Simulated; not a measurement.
## ZnO (honeycomb monolayer) from LDA to hybrids

All numbers come from a PAW code. Note: simulated data, non-magnetic, for a generated structure that need not be the stable one.

The cell is a free-standing honeycomb monolayer of ZnO; cell and atoms were relaxed with r2SCAN. The sheet's in-plane cell has a = 3.241 Å, b = 3.241 Å (γ = 120.0°), and its outermost atoms lie 0.00 Å apart along the normal. Zn has 3 O at 1.87 Å; O has 3 Zn at 1.87 Å.

```xyz
2
Lattice="3.2406 0.0000 0.0000 -1.6203 2.8064 0.0000 0.0000 0.0000 24.6000" Properties=species:S:1:pos:R:3 pbc="T T F"
Zn    0.0000    1.8710    8.2000
O     1.6203    0.9355    8.2000
```
Two periodic directions, a and b.

On this one geometry the levels give:
```tsv
level	k mesh	gap (eV)	kind	edges	least direct gap (eV)
LDA	12×12×1	1.66	direct	Γ	1.66
PBE	12×12×1	1.66	direct	Γ	1.66
r2SCAN	12×12×1	2.06	direct	Γ	2.06
r2SCANh	6×6×1	2.96	direct	Γ	2.96
HSE06	6×6×1	3.31	direct	Γ	3.31
PBE0	6×6×1	4.04	direct	Γ	4.04
r2SCAN0	6×6×1	4.33	direct	Γ	4.33
```
PBE: smearing of 0.02 eV; the others have fixed occupations.
Wave cutoffs: 420 eV, 500 eV (r2SCAN, r2SCANh, r2SCAN0).

HSE06 gives a direct gap of 3.31 eV at Γ.

r2SCAN covers 24 % of the step from PBE to HSE06. Among these functionals the gap stays direct.

The meshes of the hybrids are coarse, so their gaps aren't converged to the digits shown.

Time and hardware: 9 timed runs behind this (inputs of 2 atoms) needed 2.8 to 24 s of wall time each (median 6.8 s), on 2 threads of AMD EPYC 7R13 (Zen 3), plus one NVIDIA H100 GPU for 6 of the runs. Of these: LDA single point, 2.8 s on 2 threads; PBE0 single point, 24 s on one NVIDIA H100 GPU, with 2 threads. The times give a sense of scale, and aren't a controlled comparison. The hosts were shared with other jobs. The program was a development build.
